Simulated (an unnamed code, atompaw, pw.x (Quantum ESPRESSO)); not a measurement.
# Equation-of-state test of one PAW (atompaw) potential (zirconium)

atompaw 4.2.0.5 input, output lines left out:

```
Zr 40
GGA-PBE scalarrelativistic loggrid 1500 logderivrange -2 5 176
5 5 4 0 0 0
5 1 0
4 2 2
0 0 0
c
c
c
c
v
c
c
c
v
c
v
2
3.00 2.40 2.55 1.50
y
0.05
n
y
0.25
n
y
1.7
n
custom polynom vanderbiltortho sinc
3 0 ultrasoft
3.00
3.00
2.95
2.95
2.00
2.00
```

Atomic tests: cutoffs needed: 18 Ry and 25 Ry (the cutoffs (Ry, on a coarse ladder) from which the occupation-weighted sum of valence levels, in a spherical-Bessel basis at the reference potential, stays within 10 and 1 mRy of its value at 400 Ry); ghost test: ghost states, extra bound levels that the all-electron valence spectrum of the same l lacks: s at -68.2 eV, p at -30.8 eV; a true bound ghost makes a file unfit for plane-wave use (spherical-Bessel basis up to 400 Ry, 20 bohr box); lowest eigenvalue of the overlap operator: 0.22 (s channel).

Crystal test: fcc Zr in pw.x 7.5, no spin, 13³ k-points, Fermi–Dirac smearing 0.01 Ry, cutoffs 40/400 Ry. The reference is all-electron LAPW (unnamed code) with the same functional, mesh and smearing; V0 and B0 come from Birch–Murnaghan fits to the pressures at five volumes. Errors are pseudo minus all-electron; Δ is the rms difference of the E(V) curves that follow from these fits, minima aligned, over ±6 % about the mean V0. Mesh and smearing are coarse, so the numbers serve the comparison and aren't converged zero-temperature values; the lattice is a test structure that the element need not adopt.

All-electron: a0 = 4.534 Å (V0 = 23.31 Å³/atom), B0 = 89.0 GPa.

**Question.** How far does the potential miss the all-electron equation of state?

**Answer.** mean pressure error (GPa): -22.16. The pressure does not cross zero within the volumes sampled, so no fit is given. This is a poor potential for the solid. The pseudo pressure rises with volume over the whole range, a mechanical instability. Note: ghost states, extra bound levels that the all-electron valence spectrum of the same l lacks: s at -68.2 eV, p at -30.8 eV. A true bound ghost makes a file unfit for plane-wave use.

```csv
V (Å³/atom),P all-electron (GPa),P pseudo (GPa)
22.068,5.32,-23.92
22.648,2.68,-22.68
23.229,0.31,-21.54
23.810,-1.83,-20.47
24.390,-3.75,-19.46
```

**Question.** At the middle volume, how do free energy and pressure move when the wave cutoff is lowered (ecutrho held at 400 Ry)?

**Answer.**

```json
{"cutoff (Ry)": "18", "shift of F (meV/atom)": "+155.1", "shift of P (GPa)": "-3.18"}
{"cutoff (Ry)": "24", "shift of F (meV/atom)": "+16.1", "shift of P (GPa)": "-0.83"}
{"cutoff (Ry)": "32", "shift of F (meV/atom)": "+0.4", "shift of P (GPa)": "-0.01"}
```

The run at the middle volume (84 k-points, 10 iterations) took about 17 s on one core of a shared host (Intel(R) Xeon(R) Platinum 8259CL CPU @ 2.50GHz, 96 threads, 755 GiB, load 54).
